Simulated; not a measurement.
All numbers below come from DFT PBE, scalar-relativistic, plane waves, PAW. All cells share a 420 eV cutoff and Γ-centred k meshes spaced at most about 0.3 Å⁻¹ (about 0.25 or finer for metals, 2π included). No spin polarisation.

All energies are static (0 K, no zero-point motion).

Two forms of Ta2AlF3 were relaxed alike.

1.

```
Ta Al F
1.0
     3.54460    0.00000    0.00000
     0.00000    3.54460    0.00000
     0.00000    0.00000   12.27708
Ta Al F
2 1 3
Direct
  0.50000 0.50000 0.00000
  0.00000 0.00000 0.50000
  0.00000 0.00000 0.00000
  0.00000 0.00000 0.65215
  0.00000 0.00000 0.34785
  0.50000 0.50000 0.50000
```

2.

```
Ta Al F
1.0
     4.98771    0.00000    0.00000
    -2.49385    4.31948    0.00000
     0.00000    0.00000    3.85345
Ta Al F
2 1 3
Cartesian
  2.4939 1.4398 0.0000
  0.0000 2.8797 0.0000
  0.0000 0.0000 0.0000
  -1.2469 2.1597 1.9267
  2.4939 0.0000 1.9267
  1.2469 2.1597 1.9267
```

Problem. Which would you expect to be lower, and how large is the difference?

Solution. Cell 2 is lower, by 248 meV/atom. Cell 1 has space group P4/mmm (No. 123), 25.7 Å³/atom and no gap on its mesh; cell 2 has space group P6/mmm (No. 191), 13.8 Å³/atom and no gap. Counting F atoms around Al and Ta (those within 1.25 times the shortest such distance or 1.15 times the sum of covalent radii; a plus sign parts nearer from farther groups; the shortest distance is added where it is long for a bond; a slash parts the counts of unlike sites), cell 1 has Ta 2+4/8+2 from 5.0 Å, Al 2 from 4.3 Å and cell 2 has Ta 6, Al 12 from 3.2 Å. Both come from invented guesses. The lowest form computed isn't among them: it has space group R-3m (No. 166), 15.3 Å³/atom and lies 0.30 eV/atom below the best shown.

No dispersion correction is applied, so the spacing and binding between layers, chains or molecules are poorly described (P4/mmm), and this can change margins and order among such cells. Spin–orbit coupling, which can matter for Ta, is left out. Cells relaxed within their symmetry can be saddle points. Some structure types and database cells were kept out of the candidates from the start, so a known form may be missing.
